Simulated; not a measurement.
Computed with DFT PBE, scalar-relativistic, plane waves, PAW. Each cell gets a short relaxation within its symmetry: 420 eV, a coarse mesh through Γ, smearing of 0.2 eV, at most 16 steps to 0.08 eV/Å and 0.8 GPa. No spin polarisation. Energies are free energies per atom, good to about 0.1 eV/atom between metallic cells, end volumes are rough, and groups of ends are read at 0.1 Å.

Two trial cells of Te2Mo2Pt, not yet relaxed:

A.

```yaml
crystal:
  lattice:
    - [3.30000, 0.00000, 0.00000]
    - [-1.65000, 2.85788, 0.00000]
    - [0.00000, 0.00000, 12.25000]
  atoms:
    - { symbol: Te, position: [0.66667, 0.33333, 0.32700] }
    - { symbol: Te, position: [0.33333, 0.66667, 0.67300] }
    - { symbol: Mo, position: [0.33333, 0.66667, 0.16800] }
    - { symbol: Mo, position: [0.66667, 0.33333, 0.83200] }
    - { symbol: Pt, position: [0.00000, 0.00000, 0.00000] }
```

B.

```yaml
crystal:
  lattice:
    - [4.30000, 0.00000, 0.00000]
    - [-2.15000, 3.72391, 0.00000]
    - [0.00000, 0.00000, 7.20000]
  atoms:
    - { symbol: Te, position: [0.66667, 0.33333, 0.00000] }
    - { symbol: Te, position: [0.00000, 0.00000, 0.50000] }
    - { symbol: Mo, position: [0.33333, 0.66667, 0.75000] }
    - { symbol: Mo, position: [0.33333, 0.66667, 0.25000] }
    - { symbol: Pt, position: [0.00000, 0.00000, 0.00000] }
```

Question: Compare their energies before and after the relaxation.

Answer: As given, A is lower by 0.61 eV/atom. Relaxed, A is lower by 0.25 eV/atom, so the order holds. A goes from P-3m1 at 23.1 Å³/atom to P-3m1 at 21.9 Å³/atom and gains 0.02 eV/atom. B goes from P-6m2 at 23.1 Å³/atom to P-6m2 at 20.7 Å³/atom and gains 0.37 eV/atom. The closest pair in A goes from Te–Mo at 2.72 Å to Te–Mo at 2.70 Å. The closest pair in B goes from Te–Pt at 2.48 Å to Mo–Mo at 2.35 Å. At the end: counting Te atoms around Mo and Pt (those within 1.25 times the shortest such distance or 1.15 times the sum of covalent radii, 1.27 where that leaves under three; a plus sign parts nearer from farther groups; the shortest distance is added where it exceeds 1.18 times the sum of covalent radii), A has Mo 3, Pt 6+6 from 4.5 Å and B has Mo 6, Pt 5.

No dispersion correction is applied, so the spacing and binding between layers, chains or molecules are poorly described (P-3m1), and this can change margins and order among such cells. These runs have no spin–orbit coupling, which can matter for Pt and Te.

Of two of the runs behind this (PBE cell relaxation; inputs of 5 atoms), the shorter took 12 s of wall time and the longer 24 s, on one thread of Intel Xeon 6975P-C (Granite Rapids). Launch command: `dft run input.yaml --threads 1 --pin off --max-ram 2560MiB --backend cpu --events-out ev --progress --plain --runs-dir out`. The hosts were shared with other jobs. The program was a development build.
